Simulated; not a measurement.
CaCrC6N6, before and after

Recipe of this trial structure of CaCrC6N6: cyanide-bridged rock-salt net of two metals, 0 guest cations a cell (Fm-3m, No. 225). Its size is a rough estimate.

start:

Space group Fm-3m (No. 225). a = 10.636 Å, b = 10.636 Å, c = 10.636 Å, α = 90.00°, β = 90.00°, γ = 90.00°
```tsv
atom	site	symmetry	x	y	z
Ca	4b	m-3m	0.5000	0.0000	0.0000
Cr	4a	m-3m	0.0000	0.0000	0.0000
C	24e	4m.m	0.1822	0.0000	0.0000
N	24e	4m.m	0.2922	0.0000	0.0000
```

The calculation used an electronic-structure code, DFT PBE, scalar-relativistic, plane waves, PAW. Cutoff 420 eV, Gaussian smearing, Γ-centred meshes. Cell and atoms relax first on a coarse mesh and then on a finer one. In between, the cell is made exact in the group found at 0.06 Å. In metals the finer mesh still leaves noise of several meV/atom or more. The steps can't lower the symmetry of their start. Collinear spin, starting moments Cr 3.0 μB.

end:

Space group Fm-3m (No. 225). a = 11.280 Å, b = 11.280 Å, c = 11.280 Å, α = 90.00°, β = 90.00°, γ = 90.00°
| atom | site | symmetry | x | y | z |
| --- | --- | --- | --- | --- | --- |
| Ca | 4b | m-3m | 0.5000 | 0.0000 | 0.0000 |
| Cr | 4a | m-3m | 0.0000 | 0.0000 | 0.0000 |
| C | 24e | 4m.m | 0.1784 | 0.0000 | 0.0000 |
| N | 24e | 4m.m | 0.2820 | 0.0000 | 0.0000 |

The symmetry stays Fm-3m (No. 225). The volume per atom grows by 19.3 %, from 21.5 to 25.6 Å³. The shortest distance stays 1.17 Å (C–N). The energy falls by about 0.10 eV/atom (the start's value is from the coarse mesh).

```
Volume per atom                           : 25.63 Å³
Density                                   : 1.15 g/cm³
Energy over the elements                  : +0.19 eV/atom
Gap on the 6×6×6 mesh of the 14-atom cell : 0 eV (a metal)
Net moment per atom                       : 0.14 μB
Moment by site                            : Cr 1.6 μB
```

The zero of energy is the elements' standard structures at the same level (N₂ as a molecule); no fitted shifts are applied. The separate elements lie lower, so it is unstable against them.

The last run used collinear spin and Gaussian smearing of 0.10 eV. The reference form of C is held partly by dispersion forces, which this level lacks. Another magnetic order may lie lower. A structure relaxed within its symmetry needn't be a true minimum. In all, the 3 runs took 4.5 min on 1 thread of AMD EPYC 7B13 (Zen 3), with other jobs on the host. Site moments count only spheres around the atoms; the net moment includes the space between them.
